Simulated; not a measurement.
## Structure optimisation: tin, hcp

Method: DFT, LDA (PW92), plane waves (420 eV) with PAW, scalar-relativistic. The PAW files were generated under PBE, with cores re-solved for the functional.

k-point mesh 11×11×6, Fermi-Dirac smearing 0.1 eV, no spin polarisation. Cell and atoms relax.

Starting structure:

```
CELL_PARAMETERS angstrom
3.40987 0.00000 0.00000
-1.70493 2.95303 0.00000
0.00000 0.00000 5.56831
ATOMIC_POSITIONS crystal
Sn 0.33333 0.66667 0.25000
Sn 0.66667 0.33333 0.75000
```

Q: What cell does the relaxation end in?

A: P6_3/mmc with a = 3.286 Å, c = 5.468 Å (c/a = 1.664); 25.57 Å³ per atom against 28.03 at the start (-8.8 %).

Q: How much energy does the relaxation gain?

A: 38.6 meV per atom.

Path of the relaxation (the plane waves are chosen anew near the end, which can shift the energy a little):

| step | E − E(final) (meV/atom) | V (Å³/atom) | P (GPa) | max force (eV/Å) |
| --- | --- | --- | --- | --- |
| 0 | 38.55 | 28.035 | -4.39 | 0.000 |
| 1 | 0.75 | 25.168 | 0.98 | 0.000 |
| 2 | -0.37 | 25.642 | -0.16 | 0.000 |
| 3 | -0.43 | 25.574 | 0.00 | 0.000 |
| 4 | 0.00 | 25.574 | -0.01 | 0.000 |

Cost: the run behind this (2 atoms in its input) needed 8.7 s of wall time on 2 threads of Intel Xeon Platinum 8488C (Sapphire Rapids). The host was shared with other jobs. The program was a development build.
